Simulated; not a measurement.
All numbers below come from DFT PBE, scalar-relativistic, plane waves, PAW. All cells share a 420 eV cutoff and Γ-centred k meshes spaced at most about 0.3 Å⁻¹ (about 0.25 or finer for metals, 2π included). Collinear spin in cells that started with moments and kept them past the coarse steps, no spin elsewhere.

All energies are static (0 K, no zero-point motion).

Two relaxed structures of Ir₃O:

A. (no spin)

```
Ir O
1.0
    -2.47427    2.47427    2.47427
     2.47427   -2.47427    2.47427
     2.47427    2.47427   -2.47427
Ir O
3 1
Direct
  0.00000 0.50000 0.50000
  0.50000 0.00000 0.50000
  0.50000 0.50000 0.00000
  0.00000 0.00000 0.00000
```

B. (site moments Ir 0.7 (×3); O 0.9 μB)

```
Ir O
1.0
     3.83994    0.00000    0.00000
     0.00000    3.83994    0.00000
     0.00000    0.00000    3.76894
Ir O
3 1
Direct
  0.50000 0.50000 0.00000
  0.00000 0.50000 0.50000
  0.50000 0.00000 0.50000
  0.00000 0.00000 0.00000
```

Question: Which form is favoured at zero pressure, and by what margin per atom?

Answer: B is lower, by 19 meV/atom. A has space group Im-3m (No. 229), 15.1 Å³/atom and no gap on its mesh; B has space group P4/mmm (No. 123), 13.9 Å³/atom and no gap. Counting Ir atoms around O (those within 1.25 times the shortest such distance or 1.15 times the sum of covalent radii; the shortest distance is added where it is long for a bond), A has O 6 from 2.5 Å and B has O 12 from 2.7 Å. Their magnetic states differ too, which can make part of the margin. The denser one is the lower, and pressure would at first widen the difference. Even the lower one lies +1.19 eV/atom against the reference forms of the elements (uncorrected), so neither is stable at this level. Both come from invented guesses. A third cell relaxed alike, in P-6m2, lies 0.85 eV/atom below the lower of the two.

These runs have no spin–orbit coupling, which can matter for Ir. In Im-3m an odd number of electrons in the primitive cell allows no gap without spin; a larger cell or a magnetic state could open one. Another magnetic order may lie lower. Cells relaxed within their symmetry can be saddle points.

The near-tie between A and B is a contest between two poor compromises. B is essentially close-packed iridium with oxygen on one metal site in four, which keeps Ir–Ir contacts close to those of the metal but leaves oxygen in a cage far too large for it. A is an ordered simple-cubic arrangement: its Ir–O contacts are shorter, yet still well beyond a normal bond, while its Ir–Ir contacts are squeezed below the metallic distance. Neither gains much of the Ir 5d–O 2p covalency that stabilises real iridium oxides, which probably explains most of the high energy relative to the elements. The large oxygen moment in B fits this picture, suggesting narrow, partly filled 2p states rather than a closed-shell oxide ion.

The 19 meV/atom therefore ranks two unfavourable frameworks and does not identify the preferred structure of Ir₃O. The P-6m2 cell is far lower, perhaps because it allows shorter Ir–O bonds, but it too remains above the elements, in keeping with iridium's known preference for the dioxide over metal-rich bulk oxides.

Cost: 3 of the runs behind this (PBE cell relaxation; inputs of 4 atoms) needed 39 s to 9.7 min of wall time each, on one thread of Arm Neoverse V1. Launch command: `dft run input.yaml --threads 1 --pin off --max-ram 2560MiB --backend cpu --events-out ev --progress --plain --runs-dir out`. The hosts were shared, and the program was a development build.
